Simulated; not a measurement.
## Te2O: from a trial structure to a relaxed crystal

Theory: DFT PBE, scalar-relativistic, plane waves, PAW. Cutoff 420 eV, Γ-centred k mesh, Gaussian smearing, no spin polarisation in the final step.

The start puts Te2O on the 3R molybdenite structure type (R3m, No. 160), with O in place of Mo, Te in place of S, at a guessed volume.

```
CELL_PARAMETERS angstrom
1.72196 0.99417 6.66716
-1.72196 0.99417 6.66716
0.00000 -1.98835 6.66716
ATOMIC_POSITIONS crystal
Te 0.74840 0.74840 0.74840
Te 0.58490 0.58490 0.58490
O 0.00000 0.00000 0.00000
```

Cell and atoms relax at zero pressure; the relaxation can't lower the symmetry of the start. After a coarse first stage the cell is made exact in the group found at 0.06 Å.

Formation energies are uncorrected and refer to the elements' standard structures at the same level (O₂ as a molecule).

**Question.** Describe the relaxed structure.

**Answer.** It keeps R3m (No. 160), but not the shape of the type it started on. Conventional cell: a = 3.766 Å, c = 18.806 Å. Around Te on Wyckoff site a (1 atom of the primitive cell) lie 3 O at 2.32 Å and 3 Te at 2.94 Å; around Te on Wyckoff site a (1 atom of the primitive cell) lie 3 Te at 2.94 Å; O has 3 Te at 2.32 Å.

```
Te O
1.0
     1.88322    1.08728    6.26852
    -1.88322    1.08728    6.26852
     0.00000   -2.17456    6.26852
Te O
2 1
Direct
  0.75721 0.75721 0.75721
  0.52930 0.52930 0.52930
  0.04680 0.04680 0.04680
```

**Question.** What are its volume, energy, density and gap?

**Answer.** The volume per atom is 25.7 Å³, the density is 5.8 g/cm³ and the energy over the elements is -0.176 eV/atom. The gap on the 12×12×12 mesh is 0.86 eV.

The final run used a 12×12×12 mesh on its 3-atom cell and 0.02 eV smearing. Weakly bound directions are ill-defined at this level, which has no dispersion term. Spin–orbit coupling is left out. A structure relaxed within its symmetry needn't be a true minimum. The steps took roughly 7 core-minutes in all.